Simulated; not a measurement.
**Si3Ge: a single-point run**

The task is a single-point run on Si3Ge. The structure is shown as the input types it. The cell is built on a prototype (ordering on diamond) and needn't be the phase found in nature.

Method: density functional or hybrid calculation with the settings of its input, plane waves (as first typed).

3 further runs of the same task are left out: 2 for a known fault of the program, 1 that didn't finish.

## Step 1: The system as given

The structure is trigonal, space group R3m (No. 160). Conventional cell: a = 3.885 Å, b = 3.885 Å, c = 19.023 Å, α = 90.00°, β = 90.00°, γ = 120.00°. Around Si (site symmetry 3m) lie 3 Si at 2.37 Å and 1 Ge at 2.40 Å. Si (site symmetry 3m) is surrounded by 1 Si at 2.35 Å and 3 Ge at 2.39 Å. Around Si (site symmetry 3m) lie 4 Si at 2.35 to 2.37 Å. Around Ge (site symmetry 3m) lie 4 Si at 2.39 to 2.40 Å.

As a file:

```
Si Ge
1.0
     1.94265    1.12159    6.34097
    -1.94265    1.12159    6.34097
     0.00000   -2.24318    6.34097
Si Ge
3 1
Direct
  0.00134 0.00134 0.00134
  0.49871 0.49871 0.49871
  0.37501 0.37501 0.37501
  0.87495 0.87495 0.87495
```

## Step 2: The calculation

input.yaml reads:

```yaml
crystal:
  lattice:
    - [1.9426527489, 1.1215910875, 6.3409676215]
    - [-1.9426527489, 1.1215910875, 6.3409676215]
    - [0.0, -2.243182175, 6.3409676214]
  atoms:
    - { symbol: Si, position: [1.0013363433, 0.0013363433, 0.0013363433] }
    - { symbol: Si, position: [0.4987055952, 0.4987055952, 0.4987055952] }
    - { symbol: Si, position: [0.3750071689, 0.3750071689, 0.3750071689] }
    - { symbol: Ge, position: [0.8749508926, 0.8749508926, 0.8749508926] }
kpoints:
  mp_grid: { grid: [6, 6, 6] }
hamiltonian:
  xc: r2scan
scf:
  occupations: { method: gaussian, width: 1.5 }
  n_extra_bands: 5
output:
  forces: true
  stress: true
  eigenvalues: true
```

The run is started by

```
> dft run input.yaml --threads 4 --pin off --max-ram 3686MiB --backend cpu --events-out ev --progress --plain --runs-dir out
```

What happens when this is run?

The program finished normally. Convergence says nothing about whether the input makes sense.

The suspect setting: scf.occupations.method is gaussian; scf.occupations.width is 1.5. A smearing of this width stands for electrons at many thousands of kelvin; it empties bonding states and fills antibonding ones.

To check: delete scf.occupations.width (the default then holds) and set scf.occupations.method to fixed.

Of two timed runs behind this (inputs of 4 atoms), the shorter needed 4.7 s of wall time and the longer 5.5 s, on 4 threads of Arm Neoverse V1. Of these: r2SCAN single point, 5.5 s. The hosts were shared, and the program was a development build.
